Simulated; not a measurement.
Notes on InHO$_{2}$

```yaml
crystal:
  lattice:
    - [5.18530, 0.00000, 0.00000]
    - [0.00000, 4.64801, 0.00000]
    - [0.00000, 0.00000, 3.11618]
  atoms:
    - { symbol: In, position: [0.00000, 0.27490, 0.00000] }
    - { symbol: In, position: [0.50000, 0.72510, 0.50000] }
    - { symbol: O, position: [0.34400, 0.49870, 0.00000] }
    - { symbol: O, position: [0.84400, 0.50130, 0.50000] }
    - { symbol: O, position: [0.64700, 0.99920, 0.00000] }
    - { symbol: O, position: [0.14700, 0.00080, 0.50000] }
    - { symbol: H, position: [0.51660, 0.19980, 0.00000] }
    - { symbol: H, position: [0.01660, 0.80020, 0.50000] }
```

Method: PBE, no spin polarisation; PAW, plane waves to 420 eV, 5×6×8 Γ-centred mesh, fermi-dirac occupations (width 0.1 eV), atoms fixed.

(1) What do density and ELF say about some of the short contacts?

(2) What is the formation energy?

(3) How is the charge shared?

(4) Metal or insulator? Give the gap.

Origin: a known structure type with other elements, at an estimated volume, so it need not be a known compound. Caveats: atoms or cell far from equilibrium.

Answers

(1) O–H at 1.15 Å: least valence density 1.46 e/Å³ and ELF 0.93 there, a shared, covalent-like contact. In–O at 2.05 Å: least valence density 0.66 e/Å³ and ELF 0.18 there. These are pseudo-fields; inside the PAW spheres they differ from the all-electron ones.

(2) -1.21 eV an atom against the elements' usual phases (free molecules for gases, crystals otherwise, with no correction for O₂ or N₂), so it is bound against them; other compounds may still compete. Relaxing would lower it.

(3) Bader charges in e: In +1.92, H +0.55, O -1.25 to -1.21. In the mean In gives up most and O takes most.

(4) The gap is 2.49 eV, indirect (the least direct gap found is 2.50 eV).

Timing: the run behind this (8 atoms in its input) took 1.9 min (wall time) on one thread (processor not recorded). The program was a development build.
